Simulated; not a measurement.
An input:

```yaml
crystal:
  lattice:
    - [3.5730627188, 0.0, 0.0]
    - [-1.7865313594, 3.0943630838, 0.0]
    - [0.0, 0.0, 11.9947379769]
  atoms:
    - { symbol: Pr, position: [0.0, 1.0, 1.0], spin: 2.359 }
    - { symbol: Pr, position: [0.0, 1.0, 0.5], spin: 2.359 }
    - { symbol: Pr, position: [0.3333333333, 0.6666666667, 0.75], spin: -2.381 }
    - { symbol: Pr, position: [0.6666666667, 0.3333333333, 0.25], spin: -2.381 }
hamiltonian:
  xc: revpbe
  pseudopotentials:
    kind: paw
    paw:
      Pr: "pseudopotentials/Pr.paw"
basis:
  ecutwfc: 420
  fft_grid_basis: typed
kpoints:
  mp_grid: { grid: [13, 13, 4], shift: [0, 0, 0] }
magnetization:
  spin_polarized: true
scf:
  occupations: { method: fermi_dirac, width: 0.05 }
output:
  stress: true
```

Terminal output

```
band count auto-derived: 59 (N_el = 52.0; filled up to band 26; 37 by the electrons, moments and atoms)
Engine: dft, x86_64-unknown-linux-gnu
Pseudopotentials: kind: paw
Pseudopotential: Pr, paw, valence charge 13, recommended cutoff 420 eV (normal) 
Functional definition: revPBE
  parameter kappa = 1.245
  parameter beta = 0.06672455060314922
  exchange = pbe_x(kappa = kappa, mu = beta*pi^2/3)
  correlation = pbe_c(beta = beta)
Crystal: 4 atoms, lattice volume = 132.618 Å³
Basis set: ecut = 420 eV, 2555 PW (Γ)
Bands: 59, of which v1, the nominal top of the filled ones, is band 26 counted from 1 (25 counted from 0)
Symmetry: 24 space group operations
Space group: P63/mmc (ITA 194), of the structure as read, at distance tolerance 5.1e-5 Å
Magnetic group: BNS 194.263 (UNI 1493), of the structure as read, at distance tolerance 5.1e-5 Å
k-points: 63 of 676
Non-local potential: Pr, projectors of the file, l = 0: 3, l = 1: 2, l = 2: 2, l = 3: 3
PAW form: soft (Blöchl's): semilocal exchange-correlation on the pseudo side does not see the compensation charge
PAW frozen core: Pr, regenerated for the run's functional, and the local potential with it (the file was generated under x = pbe(κ = 0.804, μ = 0.2195149727645171), c = pbe(β = 0.06672455060314922))
PAW one-centre angular grid: Pr, 590 points (default); XC on 64 Gauss nodes
Initial density: superposition of atomic densities (chi_scale 0.1, normalization cell)
Starting moments: Σ|m| = 9.48 μB on 4 of 4 sites
Initial wavefunctions: pseudopotential atomic-orbital guess
Functional: x = revpbe(κ = 1.245, μ = 0.2195149727645171), c = pbe(β = 0.06672455060314922)
iter 1 solved again at ethr=1.12e-3 eV; its pass at ethr=3.10e-3 eV (dr2=5.84e-1 eV) is discarded
SCF iter   1: F=—  HF=-27764.116548 eV  |F-HF|=—  |Δ(HF+E_count)|=         —  Δρ=3.15e-2 (↑3.15e-2 ↓3.14e-2)  dr2=5.91e-1  dr2_m=1.07e0  M=-0.114 μB ∫|m|=8.718 μB  β_m=0.30  ethr=1.12e-3  ⟨swp⟩=2.0  Hψ=33682  notcnv=0
Mixer restart at iter 1: flushing history
spin=Collinear: Kerker preconditioning applied to the charge; magnetization (m = ρ↑ − ρ↓) channel mixes plain (no charge-response kernel on spin).
SCF iter   2: F=—  HF=-27764.661614 eV  |F-HF|=—  |Δ(HF+E_count)|=         —  Δρ=2.31e-2 (↑2.31e-2 ↓2.31e-2)  dr2=1.77e-1  dr2_m=6.08e-1  M=-0.118 μB ∫|m|=8.916 μB  β_m=0.30  ethr=1.12e-3  ⟨swp⟩=2.0  Hψ=14870  notcnv=0
...
Free energy (F): -27766.184879 eV
Harris-Foulkes:  -27766.184879 eV  (|F-HF|=9.50e-10)
Internal energy: -27765.998814 eV  (E = F + TS)
E sigma→0 (E₀):  -27766.091847 eV
Entropy (-TS):   -0.186065 eV (-46.516 meV/atom)
Fermi energy:    12.609689 eV
--- Per-component energies (eV) ---
  E_band       = -60.261000
  E_kinetic    = 1363.891953
  E_local      = -2340.690478  (includes V_loc(G=0)·N_el)
  E_nonlocal   = 269.473321
  E_hartree    = 817.714783
  E_xc         = -888.948091
  E_vxc        = -973.124396  (∫ρ·V_xc dr)
  E_paw        = -22611.894152  (= ΣΔE_a)
  E_vpaw       = -15.240973  (= ΣTr[D̂ρ^β])
  E_aug_tail   = -0.000001  (compensation charges beyond the density's cutoff)
  E_ewald      = -4375.296647
  E_core_change = -0.249502  (= ΣΔE_core)
  E_smearing   = -0.186065  (= −TS)
  E_closure    = 0.000000  (closes the sum)
  Σ components = -27766.184879   (vs F -27766.184879, Δ=0.00e0)
--- Stress (GPa, compression-positive) ---
        1.213662       0.035196      -0.000000
        0.035196       1.173020       0.000000
       -0.000000       0.000000       0.772695
  P = ⅓ Tr σ = 1.0531 GPa (10.531 kbar)
--- Band table (eV; the first three rows and the last of 294) ---
  k-point 0 ↑: bands = ["-23.3533", "-23.3468", "-22.3025", "-22.2936", "-5.7885", "-5.4314", "-4.7833", "-4.7766", "-4.7714", "-4.7648", "-4.6306", "-4.1872", "-3.9104", "-3.9058", "-3.9030", "-3.8973", "9.1401", "10.3101", "10.8443", "10.9335", "12.1268", "12.1890", "12.2880", "12.3573", "12.4997", "12.5041", "13.0565", "13.0583", "13.2859", "13.2861", "13.2868", "13.2973", "13.3256", "13.5088", "13.5122", "13.8434", "13.8983", "13.9995", "14.0096", "14.0596", "14.1531", "14.1752", "14.2486", "14.2750", "14.2874", "14.2927", "14.3382", "14.3503", "14.3660", "14.4166", "14.4804", "14.4997", "14.7026", "14.7561", "14.8335", "15.0697", "15.0764", "15.1613", "15.2153"]
  k-point 1 ↑: bands = ["-23.3524", "-23.3478", "-22.3012", "-22.2949", "-5.7491", "-5.5042", "-4.7823", "-4.7776", "-4.7705", "-4.7658", "-4.5453", "-4.2394", "-3.9095", "-3.9046", "-3.9042", "-3.8986", "9.2604", "10.0337", "10.9316", "10.9471", "12.1475", "12.1858", "12.2968", "12.3481", "12.5003", "12.5034", "13.0569", "13.0572", "13.2868", "13.2885", "13.2923", "13.3200", "13.4450", "13.5092", "13.5116", "13.8226", "13.9112", "14.0006", "14.0210", "14.1164", "14.1275", "14.1547", "14.1600", "14.2436", "14.2690", "14.2745", "14.3080", "14.4395", "14.4399", "14.4727", "14.5155", "14.5549", "14.7136", "14.7676", "14.8566", "15.0145", "15.0304", "15.0793", "15.1390"]
  k-point 2 ↑: bands = ["-23.3501", "-23.3501", "-22.2981", "-22.2981", "-5.6412", "-5.6412", "-4.7800", "-4.7800", "-4.7682", "-4.7682", "-4.3779", "-4.3779", "-3.9069", "-3.9069", "-3.9016", "-3.9016", "9.5920", "9.5920", "10.9677", "10.9677", "12.1739", "12.1739", "12.3230", "12.3230", "12.5018", "12.5018", "13.0573", "13.0573", "13.2874", "13.2874", "13.3065", "13.3065", "13.5104", "13.5104", "13.7054", "13.7054", "13.9551", "13.9551", "14.0576", "14.0576", "14.0899", "14.0899", "14.2460", "14.2460", "14.2795", "14.2795", "14.3590", "14.3590", "14.5270", "14.5270", "14.5949", "14.5949", "14.7583", "14.7583", "14.9516", "14.9516", "15.0000", "15.0000", "15.0215"]
  k-point 146 ↓: bands = ["-23.2032", "-23.2032", "-22.1550", "-22.1550", "-5.9811", "-5.9811", "-5.4447", "-5.4447", "-5.1090", "-5.1090", "-4.9108", "-4.9108", "-4.3349", "-4.3349", "-4.2424", "-4.2424", "11.0607", "11.0607", "11.2754", "11.2754", "11.7822", "11.7822", "12.2914", "12.2914", "12.5772", "12.5772", "12.6143", "12.6143", "13.0015", "13.0015", "13.0978", "13.0978", "13.3046", "13.3046", "13.3467", "13.3467", "13.6017", "13.6017", "13.9142", "13.9142", "13.9968", "13.9968", "14.0748", "14.0748", "14.1068", "14.1068", "14.5674", "14.5674", "14.7532", "14.7532", "14.7837", "14.7837", "14.8150", "14.8150", "15.3859", "15.3859", "15.8375", "15.8375", "17.9423"]
Error: SIGTERM received: cancelled ahead of the end of the searches for a lower state and the checks behind the self-consistent cycle: the result that stood is reported, with what was made of it, and may lie above the state on which the run would have ended. A resume of goes on from the state saved last, or from a result that was left at `state.next`, and makes the searches and checks that nothing else bars: give the resume the same folder of runs
Name the folder of runs with --runs-dir
```

The run was cut off at its time limit.

Open f shells have many self-consistent states, so the state found may not be the lowest.

Time and hardware: the revPBE equation of state behind this (4 atoms in its input) was stopped at its time limit after 13 min of wall time on 4 threads (processor not recorded). The program was a development build.
